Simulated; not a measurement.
# Structure optimisation: rhodium, omega (AlB2-type)

Theory: DFT, r2SCAN, plane waves (500 eV) with PAW, scalar-relativistic. (PAW data from PBE, frozen cores regenerated.)

k-point mesh 9×9×12, Fermi-Dirac smearing 0.05 eV, starting moments 1.00 ×3 μB. Cell and atoms relax.

Starting structure:

```yaml
crystal:
  lattice:
    - [4.2673781655, 0.0, 0.0]
    - [-2.1336890828, 3.6956578989, 0.0]
    - [0.0, 0.0, 2.6159028155]
  atoms:
    - { symbol: Rh, position: [0.0, 0.0, 0.0], spin: 1.0 }
    - { symbol: Rh, position: [0.3333333333, 0.6666666667, 0.5], spin: 1.0 }
    - { symbol: Rh, position: [0.6666666667, 0.3333333333, 0.5], spin: 1.0 }
hamiltonian:
  xc: r2scan
  pseudopotentials:
    kind: paw
    paw:
      Rh: "pseudopotentials/Rh.paw"
basis:
  ecutwfc: 500
  fft_grid_basis: typed
kpoints:
  mp_grid: { grid: [9, 9, 12], shift: [0, 0, 0] }
magnetization:
  spin_polarized: true
scf:
  occupations: { method: fermi_dirac, width: 0.05 }
relax:
  max_steps: 60
  f_tol: 0.01
  cell: {}
```

Task: What cell does the relaxation end in?

Result: P6/mmm (spin ignored) with a = 4.327 Å, c = 2.658 Å (c/a = 0.614); 14.37 Å³ per atom against 13.75 at the start (4.5 %).

Task: How much energy does the relaxation gain?

Result: 15.5 meV per atom.

Path of the relaxation (the plane waves are chosen anew near the end, which can shift the energy a little):

| step | E − E(final) (meV/atom) | V (Å³/atom) | P (GPa) | max force (eV/Å) |
| --- | --- | --- | --- | --- |
| 0 | 15.51 | 13.752 | 7.61 | 0.000 |
| 1 | 0.54 | 14.447 | -1.01 | 0.000 |
| 2 | 0.22 | 14.361 | 0.08 | 0.000 |
| 3 | 0.22 | 14.367 | 0.00 | 0.000 |
| 4 | 0.00 | 14.367 | 0.02 | 0.000 |

Task: Which magnetic state does it end in?

Result: ferromagnetic, net 0.96 μB per atom; moments 1.18, 0.87 ×2 μB.

Run time: a run of the r2SCAN relaxation behind this (3 atoms in its input) took 57 s of wall time on 2 threads of Intel Xeon 6975P-C (Granite Rapids), with a peak memory of 0.63 GiB. Launch command: `dft run input.yaml --threads 2 --pin off --max-ram 6144MiB --backend cpu --events-out ev --progress --plain --runs-dir out`. The host was shared, so the time is rough. The program was a development build.
